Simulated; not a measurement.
Level of theory: DFT PBE, scalar-relativistic, plane waves, PAW. All cells share a 420 eV cutoff and Γ-centred k meshes spaced about 0.3 Å⁻¹ or finer (0.25 for metals, 2π included). No spin polarisation.

This relaxed LaHfO cell comes from a structure search over trial cells.

```
La Hf O
1.0
     3.77000   -4.27815    0.00000
     3.77000    4.27815    0.00000
     0.00000    0.00000    3.68949
La Hf O
2 2 2
Direct
  0.76651 0.23348 0.50000
  0.23348 0.76651 0.50000
  0.28384 0.28384 0.00000
  0.71616 0.71616 0.00000
  0.50000 0.00000 0.00000
  0.00000 0.50000 0.00000
```

**Question.** Is it a true minimum?

**Answer.** As far as tested, yes. The phonons on a 1×1×2 q mesh of the computed 6-atom cell show no imaginary mode. (Phonon run: 6×6×8 k mesh, Gaussian smearing of 0.10 eV.) After random moves of the atoms it relaxes back. The optical modes at Γ run from 62 to 482 cm⁻¹, and the highest mode on the mesh lies at 510 cm⁻¹. La is surrounded by 4 O at 2.64 Å, 8 Hf at 3.36–3.46 Å and 5 La at 3.69–4.00 Å; around Hf lie 2 O at 2.15 Å, 1 Hf at 3.26 Å, 8 La at 3.36–3.46 Å and 2 Hf at 3.69 Å; O is surrounded by 2 Hf at 2.15 Å and 4 La at 2.64 Å. The phonon run warned that its eigensolver hadn't fully converged.

Spin–orbit coupling, which can matter for Hf, is left out. Phonons of metals hang on the k mesh and the smearing.

Wall-clock times, where recorded: PBE cell relaxation (6 atoms), 27 s on 4 threads; PBE phonon run, 6.4 min on 3 threads. They ran on Intel Xeon Platinum 8259CL (Skylake/Cascade Lake). Each time covers all that its run computed. The hosts were shared with other jobs. The program was a development build.
